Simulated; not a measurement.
**zigzag silicene nanoribbon (N = 4, bare edges): bands by functional and under strain**

What gap, if any, does the zigzag silicene nanoribbon (N = 4, bare edges) have, and how does it change with the functional and under strain?

Method: DFT PBE, plane waves, PAW; relaxation of a wire's period, in the first sound run; inputs show where later runs differ.

Most raw output is cut from this account.

**1. Set-up**

The cell holds 8 atoms: 8 Si. Cell: a = 18.250 Å, b = 7.450 Å, c = 3.897 Å, α = 90.0°, β = 90.0°, γ = 90.0°. Vacuum lies along a and b. The structure's axis is c.

**2. The relaxed wire**

Band widths follow the bond lengths, so the wire is relaxed first. The atoms and the third cell vector are free; the box across stays fixed as vacuum. Moments are seeded so that a magnetic state can form if it lies lower. A Fermi-Dirac smearing is set since the result may be a metal. The pressure printed is a third of the stress's trace over the whole box, vacuum included; only the stress along the axis is relaxed.

input.yaml reads:

```yaml
crystal:
  lattice:
    - [18.25, 0.0, 0.0]
    - [0.0, 7.45, 0.0]
    - [0.0, 0.0, 3.897114317]
  atoms:
    - { symbol: Si, position: [0.191780822, 0.530201342, 0.0], spin: 0.5 }
    - { symbol: Si, position: [0.438356164, 0.469798658, 0.0] }
    - { symbol: Si, position: [0.561643836, 0.530201342, 0.0] }
    - { symbol: Si, position: [0.808219178, 0.469798658, 0.0], spin: -0.5 }
    - { symbol: Si, position: [0.253424658, 0.469798658, 0.5] }
    - { symbol: Si, position: [0.376712329, 0.530201342, 0.5] }
    - { symbol: Si, position: [0.623287671, 0.469798658, 0.5] }
    - { symbol: Si, position: [0.746575342, 0.530201342, 0.5] }
magnetization:
  spin_polarized: true
kpoints:
  mp_grid: { grid: [1, 1, 21] }
scf:
  occupations: { method: fermi_dirac, width: 0.05 }
hamiltonian:
  xc: pbe
relax:
  cell: { fix: [a, b, alpha, beta, gamma] }
  max_steps: 60
```

Command:

```console
$ dft run input.yaml --threads 8 --pin off --max-ram 16384MiB --backend cpu --events-out ev --progress --plain --runs-dir out
```

Elapsed: 32 s, on 8 threads of Intel Xeon Platinum 8375C at 2.90GHz (Ice Lake), shared host; peak memory 1.2 GiB; 4 min of CPU time.

Step by step:

```
step  energy less that of the first step (eV)  largest force component (eV/Å)  pressure (GPa)  volume (Å³)
   1                                   0.0000                          0.2394           -0.17       529.86
   2                                  -0.0423                          0.1171            0.04       519.32
   3                                  -0.0502                          0.0663            0.14       520.65
   4                                  -0.0661                          0.0974            0.11       521.26
   5                                  -0.0693                          0.0402            0.09       522.09
   6                                  -0.0701                          0.0087            0.14       521.41
   7                                  -0.0702                          0.0035            0.13       521.62
  8*                                  -0.0699                          0.0034            0.13       521.62
```

Relaxation steps marked * repeat the geometry before them on a plane-wave basis chosen anew for their cell, so energy and pressure can jump there.

Forces are held to the 2 operations that the run works with; a distortion that breaks them can't arise in this run.

```csv
cell as run,before,after,change
c (Å),3.897,3.836,-1.6 %
```

The atoms that moved most (Å, along periodic axes as changes of fractional coordinates times the final cell, across vacuum about the mean position):

```
atom      dx      dy     dz  length
 Si7   0.045   0.219  0.000   0.223
 Si6  -0.045  -0.219  0.000   0.223
 Si5  -0.047  -0.141  0.000   0.148
 Si8   0.047   0.141  0.000   0.148
 Si4  -0.008  -0.114  0.000   0.114
 Si1   0.008   0.114  0.000   0.114
 Si2   0.010   0.012  0.000   0.015
 Si3  -0.010  -0.012  0.000   0.015
```

Numbers from this step:

```
energy at zero smearing    : -5078.5900 eV
absolute moment            : 1.470 μB
cell length along the wire : 3.836 Å
```

Site moment by atom:

| atom | site moment (μB) |
| --- | --- |
| Si1 | 0.119 |
| Si2 | 0.024 |
| Si3 | -0.024 |
| Si4 | -0.119 |
| Si5 | 0.038 |
| Si6 | 0.008 |
| Si7 | -0.008 |
| Si8 | -0.038 |

The cell's length comes to 3.836 Å with an absolute moment of 1.47 μB a cell.

**3. Bands of the perfect wire**

This step: DFT PBE, plane waves, PAW; channels and complex bands of a perfect wire.

At the relaxed period the Bloch states of the perfect wire are found at each energy: those that move forward count the open channels, and those that decay describe how a disturbance dies away inside the wire itself. An energy step of 0.035 eV is under the 0.039 eV that the program asks for its thermal average at 300 K.

input.yaml reads:

```yaml
crystal:
  lattice:
    - [18.25, 0.0, 0.0]
    - [0.0, 7.45, 0.0]
    - [0.0, 0.0, 3.8364850368]
  atoms:
    - { symbol: Si, position: [0.192196931, 0.545465159, 0.0], spin: 0.12 }
    - { symbol: Si, position: [0.438877062, 0.471349392, 0.0] }
    - { symbol: Si, position: [0.561122924, 0.528651245, 0.0] }
    - { symbol: Si, position: [0.807803017, 0.454534034, 0.0], spin: -0.12 }
    - { symbol: Si, position: [0.250870814, 0.450911654, 0.5] }
    - { symbol: Si, position: [0.374268629, 0.500805407, 0.5] }
    - { symbol: Si, position: [0.625731356, 0.499195212, 0.5] }
    - { symbol: Si, position: [0.749129266, 0.549087898, 0.5] }
magnetization:
  spin_polarized: true
kpoints:
  mp_grid: { grid: [1, 1, 21] }
  band_path: { path: ["Γ", Z], npoints: 50 }
scf:
  occupations: { method: fermi_dirac, width: 0.05 }
hamiltonian:
  xc: pbe
output:
  transmission:
    e_range: [-2, 2]
    de: 0.035
    kmesh: [1, 1]
    reduced_basis: true
    leads: [[0, 0]]
  dos: { e_range: [-5, 4] }
  write_potential: true
  write_density: true
  volumetric_format: npy
  elf: true
```

Elapsed: 12 min, on 8 threads; peak memory 3.2 GiB; 74 min of CPU time.

Numbers from this step:

- energy at zero smearing: -5078.5901 eV
- channels at the energy nearest the Fermi level, spin up: 0
- channels at the energy nearest the Fermi level, spin down: 0
- conductance of the lead as this run defines it: 0.002158 G₀
- slowest decay in the lead at the energy nearest the Fermi level: 0.1096 Å⁻¹
- band gap: 0.387 eV

The open channels of the lead by energy, zero at the Fermi level:

| energy (eV) | spin up | spin down |
| --- | --- | --- |
| -2.000 | 3 | 3 |
| -1.895 | 3 | 3 |
| -1.790 | 5 | 5 |
| -1.685 | 3 | 3 |
| -1.615 | 3 | 3 |
| -1.510 | 3 | 3 |
| -1.405 | 5 | 5 |
| -1.300 | 5 | 5 |
| -1.195 | 5 | 5 |
| -1.090 | 4 | 4 |
| -0.985 | 2 | 2 |
| -0.915 | 3 | 3 |
| -0.810 | 3 | 3 |
| -0.705 | 2 | 2 |
| -0.600 | 2 | 2 |
| -0.495 | 1 | 1 |
| -0.390 | 2 | 2 |
| -0.285 | 2 | 2 |
| -0.215 | 2 | 2 |
| -0.110 | 0 | 0 |
| -0.005 | 0 | 0 |
| 0.100 | 0 | 0 |
| 0.205 | 2 | 2 |
| 0.310 | 1 | 1 |
| 0.415 | 1 | 1 |
| 0.485 | 3 | 3 |
| 0.590 | 0 | 0 |
| 0.695 | 0 | 0 |
| 0.800 | 2 | 2 |
| 0.905 | 1 | 1 |
| 1.010 | 3 | 3 |
| 1.115 | 4 | 4 |
| 1.185 | 4 | 4 |
| 1.290 | 4 | 4 |
| 1.395 | 4 | 4 |
| 1.500 | 3 | 3 |
| 1.605 | 3 | 3 |
| 1.710 | 4 | 4 |
| 1.815 | 4 | 4 |
| 1.885 | 4 | 4 |

Spin up; the slowest values at each energy, most degenerate partners merged, listed up to 1.5 1/Å. Im kz of the slowest decaying states against energy, zero at the Fermi level:

```
energy (eV)  decay 1 (Å⁻¹)  decay 2 (Å⁻¹)  decay 3 (Å⁻¹)  decay 4 (Å⁻¹)
     -2.000        0.00981         0.0768          0.207          0.217
     -1.790          0.114          0.207          0.221          0.230
     -1.615         0.0610         0.0752          0.133          0.215
     -1.405          0.106          0.148          0.195          0.243
     -1.195          0.131          0.153          0.153          0.233
     -0.985        0.00951         0.0228         0.0920          0.147
     -0.810         0.0513         0.0923          0.118          0.144
     -0.600         0.0290         0.0638          0.113          0.141
     -0.390         0.0909          0.108          0.157          0.162
     -0.215          0.134          0.151          0.162          0.166
     -0.005          0.110          0.128          0.162          0.172
      0.205          0.120          0.147          0.173          0.177
      0.415         0.0832          0.162          0.172          0.183
      0.590         0.0434         0.0980          0.168          0.169
      0.800         0.0453          0.153          0.164          0.183
      1.010         0.0419          0.135          0.154          0.179
      1.185          0.118          0.140          0.173          0.181
      1.395         0.0900         0.0937          0.163          0.166
      1.605         0.0430          0.136          0.137          0.156
      1.815         0.0891          0.101          0.139          0.158
```

Spin down; the slowest values at each energy, most degenerate partners merged, listed up to 1.5 1/Å. Table of Im kz of the slowest decaying states by energy, zero at the Fermi level:

```csv
energy (eV),decay 1 (Å⁻¹),decay 2 (Å⁻¹),decay 3 (Å⁻¹),decay 4 (Å⁻¹)
-2.000,0.00981,0.0768,0.207,0.217
-1.790,0.114,0.207,0.221,0.230
-1.615,0.0610,0.0752,0.133,0.215
-1.405,0.106,0.148,0.195,0.243
-1.195,0.131,0.153,0.153,0.233
-0.985,0.00951,0.0228,0.0920,0.147
-0.810,0.0513,0.0923,0.118,0.144
-0.600,0.0290,0.0638,0.113,0.141
-0.390,0.0909,0.108,0.157,0.162
-0.215,0.134,0.151,0.162,0.166
-0.005,0.110,0.128,0.162,0.172
0.205,0.120,0.147,0.173,0.177
0.415,0.0832,0.162,0.172,0.183
0.590,0.0434,0.0980,0.168,0.169
0.800,0.0453,0.153,0.164,0.183
1.010,0.0418,0.135,0.154,0.179
1.185,0.118,0.140,0.173,0.181
1.395,0.0900,0.0937,0.163,0.166
1.605,0.0430,0.136,0.137,0.156
1.815,0.0891,0.101,0.139,0.158
```

The electronic bands at the labelled points (eV, zero at the Fermi level):

```
  point  up 14  up 15  up 16  up 17  down 14  down 15  down 16  down 17
      Γ  -0.99  -0.91  -0.48   0.29    -0.99    -0.91    -0.48     0.29
halfway  -1.15  -0.71  -0.29   0.21    -1.15    -0.71    -0.29     0.21
      Z  -0.67  -0.64  -0.54   0.50    -0.67    -0.64    -0.54     0.50
```

Spin density in the ca plane at fractional y = 0.451, with atoms of Si within 0.2 Å of it.

Values in e/Å³, 24 rows by 14 columns, each cell a mean:
```
 0.00  0.00  0.00  0.00  0.00  0.00  0.00  0.00  0.00  0.00  0.00  0.00  0.00  0.00
-0.01 -0.01  0.00  0.00  0.00  0.00  0.00  0.00  0.00  0.00  0.00  0.00  0.00 -0.01
-0.04 -0.04 -0.03 -0.02 -0.01  0.00  0.00  0.00  0.00 -0.01 -0.01 -0.02 -0.03 -0.04
-0.10 -0.09 -0.06 -0.03 -0.01 -0.01  0.00  0.00  0.00 -0.01 -0.02 -0.04 -0.07 -0.09
-0.01 -0.01 -0.01  0.00  0.00  0.00  0.00  0.00  0.00  0.00  0.00  0.00 -0.01 -0.01
-0.05 -0.04 -0.04 -0.03 -0.03 -0.03 -0.03 -0.03 -0.03 -0.03 -0.03 -0.03 -0.04 -0.04
-0.02 -0.02 -0.02 -0.02 -0.02 -0.01 -0.01  0.00 -0.01 -0.01 -0.02 -0.02 -0.02 -0.02
 0.00  0.00  0.00  0.00  0.00  0.00  0.00  0.00  0.00  0.00  0.00  0.00  0.00  0.00
 0.00  0.00  0.00  0.00  0.00  0.00  0.00  0.00  0.00  0.00  0.00  0.00  0.00  0.00
-0.01 -0.01  0.00  0.00  0.00  0.00  0.00  0.00  0.00  0.00  0.00  0.00  0.00 -0.01
-0.01 -0.01 -0.01  0.00  0.00  0.00  0.00  0.00  0.00  0.00  0.00 -0.01 -0.01 -0.01
 0.00  0.00  0.00  0.00  0.00  0.00  0.00  0.00  0.00  0.00  0.00  0.00  0.00  0.00
 0.00  0.00  0.00  0.00  0.00  0.00  0.00  0.00  0.00  0.00  0.00  0.00  0.00  0.00
 0.00  0.00  0.01  0.01  0.01  0.01  0.00  0.00  0.00  0.01  0.01  0.01  0.01  0.00
 0.00  0.00  0.00  0.00  0.00  0.00  0.00  0.00  0.00  0.00  0.00  0.00  0.00  0.00
 0.00  0.00  0.00  0.00  0.00  0.01  0.02  0.02  0.02  0.01  0.00  0.00  0.00  0.00
 0.00  0.00  0.00  0.00  0.00  0.01  0.02  0.02  0.02  0.01  0.00  0.00  0.00  0.00
 0.01  0.01  0.01  0.01  0.01  0.00  0.00  0.00  0.00  0.00  0.01  0.01  0.01  0.01
 0.00  0.00  0.00  0.00  0.00  0.00  0.00  0.00  0.00  0.00  0.00  0.00  0.00  0.00
 0.05  0.04  0.02  0.01  0.00  0.00  0.00  0.00  0.00  0.00  0.00  0.01  0.03  0.04
 0.07  0.06  0.04  0.03  0.01  0.01  0.00  0.00  0.00  0.01  0.02  0.03  0.05  0.07
 0.02  0.02  0.01  0.01  0.01  0.00  0.00  0.00  0.00  0.00  0.01  0.01  0.01  0.02
 0.00  0.00  0.00  0.00  0.00  0.00  0.00  0.00  0.00  0.00  0.00  0.00  0.00  0.00
 0.00  0.00  0.00  0.00  0.00  0.00  0.00  0.00  0.00  0.00  0.00  0.00  0.00  0.00
```
Columns run along c (3.8 Å), rows up along a (18.2 Å). Atoms in or near the plane, at fractional coordinates: Si at (0.00, 0.44), Si at (0.00, 0.81), Si at (0.50, 0.25).

ELF of down spins in the ca plane at fractional y = 0.451, with atoms of Si within 0.2 Å of it. It is the smooth field of the valence electrons, not physical close to the nuclei.

Values, 24 rows by 14 columns, each cell a mean:
```
0.27 0.25 0.19 0.11 0.04 0.01 0.00 0.00 0.00 0.02 0.05 0.13 0.22 0.26
0.89 0.87 0.79 0.60 0.31 0.07 0.02 0.01 0.02 0.13 0.39 0.67 0.82 0.87
0.98 0.97 0.95 0.87 0.62 0.22 0.05 0.02 0.07 0.35 0.72 0.90 0.96 0.97
0.92 0.91 0.90 0.85 0.67 0.33 0.13 0.08 0.16 0.45 0.74 0.87 0.91 0.92
0.51 0.45 0.63 0.78 0.75 0.61 0.44 0.37 0.48 0.66 0.77 0.75 0.55 0.46
0.52 0.66 0.83 0.88 0.87 0.79 0.63 0.53 0.67 0.83 0.88 0.88 0.79 0.61
0.39 0.43 0.51 0.57 0.61 0.62 0.59 0.58 0.60 0.62 0.60 0.56 0.48 0.42
0.05 0.08 0.17 0.35 0.57 0.75 0.83 0.86 0.82 0.70 0.51 0.29 0.13 0.07
0.25 0.33 0.50 0.64 0.67 0.58 0.50 0.49 0.51 0.62 0.68 0.61 0.45 0.30
0.55 0.68 0.84 0.90 0.89 0.77 0.55 0.44 0.61 0.83 0.90 0.89 0.80 0.64
0.41 0.50 0.66 0.72 0.69 0.59 0.46 0.40 0.49 0.63 0.71 0.71 0.61 0.47
0.87 0.83 0.73 0.54 0.32 0.14 0.07 0.05 0.08 0.19 0.38 0.60 0.77 0.85
0.70 0.68 0.65 0.58 0.42 0.23 0.13 0.09 0.15 0.29 0.47 0.60 0.66 0.68
0.38 0.41 0.66 0.82 0.82 0.71 0.54 0.44 0.58 0.76 0.83 0.79 0.57 0.38
0.48 0.64 0.83 0.89 0.86 0.70 0.43 0.32 0.49 0.77 0.88 0.88 0.78 0.59
0.16 0.22 0.37 0.51 0.59 0.59 0.56 0.57 0.57 0.60 0.58 0.47 0.32 0.20
0.06 0.10 0.23 0.44 0.65 0.80 0.87 0.88 0.86 0.76 0.60 0.38 0.18 0.08
0.31 0.41 0.61 0.71 0.69 0.49 0.43 0.48 0.42 0.56 0.71 0.69 0.55 0.38
0.56 0.71 0.87 0.92 0.90 0.76 0.53 0.43 0.58 0.83 0.92 0.91 0.83 0.66
0.42 0.57 0.76 0.81 0.77 0.66 0.54 0.48 0.57 0.70 0.79 0.81 0.71 0.52
0.45 0.46 0.46 0.42 0.31 0.19 0.12 0.10 0.13 0.23 0.35 0.43 0.47 0.46
0.26 0.24 0.19 0.12 0.06 0.02 0.01 0.01 0.01 0.03 0.08 0.14 0.21 0.25
0.04 0.04 0.03 0.01 0.01 0.00 0.00 0.00 0.00 0.00 0.01 0.02 0.03 0.04
0.00 0.00 0.00 0.00 0.00 0.00 0.00 0.00 0.00 0.00 0.00 0.00 0.00 0.00
```
Columns run along c (3.8 Å), rows up along a (18.2 Å). Atoms in or near the plane, at fractional coordinates: Si at (0.00, 0.44), Si at (0.00, 0.81), Si at (0.50, 0.25).

ELF in the ca plane at fractional y = 0.451, with atoms of Si within 0.2 Å of it. It is the smooth field of the valence electrons, not physical close to the nuclei.

Values, 24 rows by 14 columns, each cell a mean:
```
0.09 0.08 0.06 0.03 0.01 0.00 0.00 0.00 0.00 0.01 0.02 0.04 0.07 0.09
0.77 0.74 0.64 0.45 0.20 0.04 0.01 0.01 0.01 0.08 0.27 0.51 0.69 0.76
0.96 0.95 0.90 0.79 0.51 0.16 0.04 0.02 0.05 0.26 0.61 0.83 0.92 0.95
0.90 0.89 0.88 0.84 0.66 0.34 0.14 0.09 0.17 0.45 0.73 0.86 0.89 0.90
0.56 0.50 0.68 0.83 0.80 0.65 0.46 0.39 0.51 0.71 0.82 0.80 0.60 0.50
0.44 0.59 0.80 0.87 0.85 0.76 0.58 0.48 0.63 0.80 0.86 0.86 0.75 0.54
0.28 0.34 0.45 0.54 0.61 0.63 0.62 0.61 0.63 0.63 0.59 0.52 0.41 0.32
0.05 0.08 0.19 0.38 0.60 0.77 0.84 0.86 0.83 0.72 0.54 0.32 0.14 0.07
0.25 0.33 0.51 0.64 0.67 0.57 0.49 0.48 0.50 0.62 0.68 0.61 0.45 0.30
0.54 0.67 0.84 0.90 0.89 0.77 0.56 0.46 0.62 0.83 0.90 0.89 0.80 0.63
0.41 0.50 0.66 0.72 0.69 0.59 0.46 0.40 0.49 0.63 0.71 0.71 0.61 0.47
0.87 0.83 0.73 0.54 0.32 0.14 0.07 0.05 0.08 0.19 0.38 0.60 0.77 0.85
0.68 0.66 0.64 0.57 0.43 0.25 0.14 0.10 0.16 0.30 0.47 0.60 0.64 0.67
0.37 0.41 0.66 0.83 0.83 0.73 0.55 0.46 0.59 0.77 0.84 0.80 0.57 0.38
0.47 0.63 0.82 0.88 0.86 0.69 0.42 0.31 0.48 0.76 0.87 0.87 0.77 0.58
0.16 0.22 0.36 0.50 0.60 0.61 0.60 0.60 0.60 0.61 0.58 0.46 0.31 0.20
0.06 0.10 0.22 0.42 0.64 0.80 0.87 0.89 0.86 0.76 0.58 0.36 0.17 0.08
0.35 0.44 0.61 0.70 0.67 0.47 0.41 0.46 0.40 0.54 0.70 0.68 0.56 0.41
0.51 0.66 0.84 0.90 0.89 0.75 0.52 0.42 0.57 0.82 0.90 0.89 0.80 0.62
0.50 0.60 0.74 0.77 0.72 0.61 0.50 0.45 0.53 0.65 0.74 0.77 0.70 0.57
0.85 0.83 0.77 0.63 0.42 0.21 0.11 0.09 0.13 0.27 0.49 0.68 0.80 0.84
0.82 0.79 0.69 0.50 0.25 0.07 0.02 0.01 0.03 0.12 0.32 0.56 0.73 0.80
0.42 0.39 0.30 0.17 0.07 0.02 0.01 0.00 0.01 0.03 0.09 0.21 0.33 0.40
0.01 0.01 0.00 0.00 0.00 0.00 0.00 0.00 0.00 0.00 0.00 0.00 0.00 0.01
```
Columns run along c (3.8 Å), rows up along a (18.2 Å). Atoms in or near the plane, at fractional coordinates: Si at (0.00, 0.44), Si at (0.00, 0.81), Si at (0.50, 0.25).

By hand: the program gives 1.2296 × 10^11 S/m² over the cell's cross-section of 135.96 Å² = 1.360 × 10^-18 m², so one cell conducts 1.672 × 10^-7 S. Divided by G0 = 2e²/h = 7.748 × 10^-5 S this is 0.00216 G0, a resistance of 5982 kΩ.

At the computed energy nearest the Fermi level there are 0 spin-up and 0 spin-down channels, and the thermal average gives 0.00216 G₀; the gap is 0.39 eV.

**4. Levels at the same atoms, level LDA, cutoff 420 eV**

This step: DFT LDA, plane waves, PAW; bands of a perfect wire at the PBE geometry.

The atoms stay at the PBE geometry and the functional changes. At fixed atoms LDA and the gradient-corrected functionals usually give like bands; this run checks that. Against the first PBE run of this kind, the mesh along the wire has 16 points against 21.

input.yaml, the sections that differ from step 3:

```yaml
kpoints:
  mp_grid: { grid: [1, 1, 16] }
  band_path: { path: ["Γ", Z], npoints: 50 }
hamiltonian:
  xc: lda
# crystal, magnetization, scf: as in step 3
# output: removed
```

Run time: 11 s. Hardware: 8 threads; peak memory 1.4 GiB.

Numbers from this step:

```yaml
energy_at_zero_smearing: -4859.9986 eV
absolute_moment: 0.9295 μB
band_gap: 0.206 eV
```

The electronic bands at the labelled points (eV, zero at the Fermi level):

| point | up 14 | up 15 | up 16 | up 17 | down 14 | down 15 | down 16 | down 17 |
| --- | --- | --- | --- | --- | --- | --- | --- | --- |
| Γ | -0.95 | -0.85 | -0.37 | 0.25 | -0.95 | -0.85 | -0.37 | 0.25 |
| halfway | -1.11 | -0.62 | -0.14 | 0.10 | -1.11 | -0.62 | -0.14 | 0.10 |
| Z | -0.63 | -0.60 | -0.51 | 0.57 | -0.63 | -0.60 | -0.51 | 0.57 |

The gap is 0.206 eV, against 0.387 eV under PBE at the relaxed period, with an absolute moment of 0.93 μB a cell.

**5. Another level of theory, level PBEsol, cutoff 420 eV**

This step: DFT PBEsol, plane waves, PAW; bands of a perfect wire at the PBE geometry.

input.yaml: that of step 4 with these lines changed.

```diff
@@ -22,2 +22,2 @@
 hamiltonian:
-  xc: lda
+  xc: pbesol
```

Run time: 11 s. Hardware: 8 threads; peak memory 1.4 GiB.

The gap is 0.341 eV, against 0.387 eV under PBE at the relaxed period, with an absolute moment of 1.32 μB a cell.

**6. Levels at the same atoms, level r2SCAN, cutoff 500 eV**

This step: DFT r2SCAN, plane waves, PAW; bands of a perfect wire at the PBE geometry.

The atoms stay at the PBE geometry and the functional changes. r2SCAN also reads the kinetic-energy density; it often gives larger moments and wider gaps than PBE, at a higher cost. Against the first PBE run of this kind, the cutoff is 500 eV against 420 and the mesh along the wire has 16 points against 21.

input.yaml: that of step 5 with these lines changed.

```diff
@@ -22,2 +22,2 @@
 hamiltonian:
-  xc: pbesol
+  xc: r2scan
```

Wall time 32 s (8 threads); peak memory 2.4 GiB; 4 min of CPU time.

The gap is 0.706 eV, against 0.387 eV under PBE at the relaxed period, with an absolute moment of 2.30 μB a cell.

**7. Another level of theory, level HSE06, cutoff 420 eV**

This step: DFT HSE06, plane waves, PAW; levels of a perfect wire at the PBE geometry.

The atoms stay at the PBE geometry and the functional changes. HSE06 mixes in a quarter of short-range exact exchange, which removes part of the self-interaction that closes gaps; it is dear, so the mesh is thinner and no path is run. Against the first PBE run of this kind, the mesh along the wire has 8 points against 21.

input.yaml: that of step 6 with these lines changed.

```diff
@@ -17,4 +17,3 @@
 kpoints:
-  mp_grid: { grid: [1, 1, 16] }
-  band_path: { path: ["Γ", Z], npoints: 50 }
+  mp_grid: { grid: [1, 1, 8] }
 scf:
@@ -22,2 +21,2 @@
 hamiltonian:
-  xc: r2scan
+  xc: hse06
```

Run time: 25 s. Hardware: 8 threads; peak memory 1.5 GiB.

The cell carries a net spin moment of 0.00 μB and an absolute one of 2.25 μB, so the moments cancel.

[end of part 1 of 2]

[Logs are printed without paths, hosts, clocks, repeated set-up lines and the standing remarks that a program may print on its own settings, such as how far it seeks lower states.]

[Hosts, paths, dates, database ids (printed as entryN), source tags and the programs' standing remarks are cut or masked in the printed files.]
